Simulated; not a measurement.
Computed with DFT PBE, scalar-relativistic, plane waves, PAW. All cells share a 420 eV cutoff and Γ-centred k meshes spaced at most about 0.3 Å⁻¹ (about 0.25 or finer for metals, 2π included). No spin polarisation.

The zero of energy is the elements' standard structures at the same level (N₂ as a molecule); no fitted shifts are applied.

These are static total energies at zero pressure. Only the structures computed here compete, so a lower one can exist. These runs have no spin–orbit coupling, which can matter for Ta.

A search for Ta3AlN4 gave 8 distinct relaxed structures. Coordination counts N atoms around Al and Ta (those within 1.25 times the shortest such distance or 1.15 times the sum of covalent radii, 1.27 where that leaves under three). Cells relaxed within their symmetry can be saddle points.

Question: Which structure of Ta3AlN4 came out lowest?

Answer: The one with Ta and Al ordered on tungsten carbide sites, space group P-6m2 (No. 187), reached from: Ta and Al ordered on tungsten carbide sites. It has a = 2.934 Å, c = 11.264 Å, 10.5 Å³/atom, no gap on the mesh. Ta on a site of symmetry 3m has 6 N at 2.23 Å, 1 Al at 2.73 Å and 7 Ta at 2.90–2.93 Å; around Ta on a site of symmetry -6m2 lie 6 N at 2.23 Å and 8 Ta at 2.90–2.93 Å; Al is surrounded by 6 N at 2.13 Å and 2 Ta at 2.73 Å; N on its first site has 3 Al at 2.13 Å and 3 Ta at 2.23 Å; 1 more site not described. Its energy over the elements is −0.98 eV/atom. It lies below the elements, which doesn't yet make it stable against other compounds or structures. An observed structure of this formula, if there is one, may be missing.

```cif
data_structure
_symmetry_space_group_name_H-M 'P 1'
_symmetry_Int_Tables_number 1
_cell_length_a 2.9343
_cell_length_b 2.9343
_cell_length_c 11.2638
_cell_angle_alpha 90.000
_cell_angle_beta 90.000
_cell_angle_gamma 120.000
_cell_volume 83.99
loop_
_atom_site_label
_atom_site_type_symbol
_atom_site_fract_x
_atom_site_fract_y
_atom_site_fract_z
_atom_site_occupancy
Ta1 Ta 0.00000 0.00000 0.24252 1
Ta2 Ta 0.00000 0.00000 0.50000 1
Ta3 Ta 0.00000 0.00000 0.75748 1
Al1 Al 0.00000 0.00000 0.00000 1
N1 N 0.66667 0.33333 0.88607 1
N2 N 0.66667 0.33333 0.11393 1
N3 N 0.66667 0.33333 0.37138 1
N4 N 0.66667 0.33333 0.62862 1
```

Question: How much higher is the P-6m2 structure with 10.6 Å³/atom and coordination Ta 6, Al 6 (reached from: Ta and Al ordered on tungsten carbide sites)?

Answer: 144 meV/atom. It has no gap on its mesh.

Question: How much higher is the Pm-3m structure with 10.5 Å³/atom and coordination Ta 6, Al 6 (reached from: Ta and Al ordered on rock salt sites)?

Answer: 249 meV/atom. It has no gap on its mesh.

Some candidate types were left out of the draw beforehand, so a known form may be missing.
